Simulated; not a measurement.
The guess for SbPbO2 was made by a generator: two kinds of sheet stacked in turn (P4/mmm, No. 123) (elements of the layers in order: PbO2 (HgO2 type), Sb (Te type)).

```xyz
4
Lattice="3.1987 0.0000 0.0000 0.0000 3.1987 0.0000 0.0000 0.0000 11.1100" Properties=species:S:1:pos:R:3 pbc="T T T"
Sb    1.5994    1.5994    5.5550
Pb    0.0000    0.0000    0.0000
O     0.0000    0.0000    2.1425
O     0.0000    0.0000    8.9675
```

These are results of DFT PBE+D3(BJ), scalar-relativistic, plane waves, PAW, not measurements. Cutoff 420 eV, Gaussian smearing, Γ-centred meshes. Cell and atoms relax first on a coarse mesh and then on a finer one. In between, the cell is made exact in the group found at 0.06 Å. In metals the finer mesh still leaves noise of several meV/atom or more. The steps can't lower the symmetry of their start. No spin polarisation.

A guess keeps its type if space group and coordination stay and the shape of the cell changes little (axis ratios within about 15 %, angles within 6°); the volume may change.

Task: Will the relaxed cell still be of the starting type?

Result: It doesn't keep its type. The symmetry stays P4/mmm (No. 123). The volume per atom shrinks by 39.1 %, from 28.4 to 17.3 Å³. The shortest distance goes from 2.14 Å (Pb–O) to 2.42 Å (Pb–O). The ratio c/a of the conventional cell changes by a factor of 0.69. Counting neighbours within 15 % of an atom's shortest distance, the start has O 1, Pb 2, Sb 4 and the end O 6, Pb 2, Sb 8. In detail, at the end around Sb lie 8 O at 2.51 Å and 4 Sb at 3.07 Å; Pb is surrounded by 2 O at 2.42 Å and 4 Pb at 3.07 Å; O has 1 Pb at 2.42 Å, 1 O at 2.49 Å, 4 Sb at 2.51 Å and 4 O at 3.07 Å.

```cif
data_structure
_symmetry_space_group_name_H-M 'P4/mmm'
_symmetry_Int_Tables_number 123
_cell_length_a 3.0747
_cell_length_b 3.0747
_cell_length_c 7.3289
_cell_angle_alpha 90.000
_cell_angle_beta 90.000
_cell_angle_gamma 90.000
_cell_volume 69.28
loop_
_atom_site_label
_atom_site_type_symbol
_atom_site_symmetry_multiplicity
_atom_site_Wyckoff_symbol
_atom_site_fract_x
_atom_site_fract_y
_atom_site_fract_z
_atom_site_occupancy
Sb1 Sb 1 d 0.50000 0.50000 0.50000 1
Pb1 Pb 1 a 0.00000 0.00000 0.00000 1
O1 O 2 g 0.00000 0.00000 0.33017 1
```

The last run used a 16×16×6 mesh (in the run's order of axes) for its 4-atom cell and Gaussian smearing of 0.10 eV. Spin–orbit coupling, which can matter for Pb and Sb, is left out. An odd number of electrons in the primitive cell allows no gap without spin; a larger cell or a magnetic state could open one. A structure relaxed within its symmetry needn't be a true minimum.

Wall times with 4 atoms in the input, where recorded: PBE+D3(BJ) single point, 9.5 s; PBE+D3(BJ) cell relaxation (3 runs), 35 s to 3.4 min each. They ran on one thread of AMD EPYC 7571. Launch command: `dft run input.yaml --threads 1 --pin off --max-ram 2048MiB --backend cpu --events-out ev --progress --plain --runs-dir out`. The times give a sense of scale, and aren't a controlled comparison. The hosts were shared, so the times are rough. The program was a development build.
